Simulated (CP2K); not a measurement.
Crystal: ZrAs.

```
CELL_PARAMETERS angstrom
3.10380 0.00000 0.00000
-1.55190 2.68797 0.00000
0.00000 0.00000 5.40108
ATOMIC_POSITIONS crystal
Zr 0.00000 0.00000 0.00000
As 0.00000 0.00000 0.50000
```

The cell was built by a generator and needn't be a form met in nature.

Base run:

* Program: CP2K 2026.2
* Functional: PBEsol
* Dispersion: D4
* Potentials or basis: POTENTIAL_UZH Zr GTH-PBE-q12, As GTH-PBE-q5; TZVP-MOLOPT-PBE-GTH basis
* Density cutoff: 6123 eV
* k mesh: 10 × 10 × 5
* Occupations: fermi-dirac, width 0.05 eV
* Spin: no spin polarisation

Its results: band gap on the k mesh none (metal or under the smearing width); pressure -3.3 GPa.

Question: The run is repeated on the same cell with these changes: dispersion from D4 to rVV10. What comes out?

Answer: Band gap on the k mesh none (metal or under the smearing width); pressure -2.4 GPa.

Caveats: the potentials were made for another functional, which shifts forces and pressure; the basis of atomic orbitals isn't converged, which shifts pressures, moduli and gaps; pairwise dispersion overbinds metals, which lowers pressure and volume.

Not every run made on this cell is shown here.

Of two timed runs behind this (inputs of 2 atoms), the shorter took 62 s of wall time and the longer 65 s, on one thread of Arm Neoverse V1. Among them: PBEsol+D4 single point, 62 s. Launch command: `OMP_NUM_THREADS=1 cp2k.psmp -i zras_scf.inp -o zras_scf.out`. The hosts were shared with other jobs.
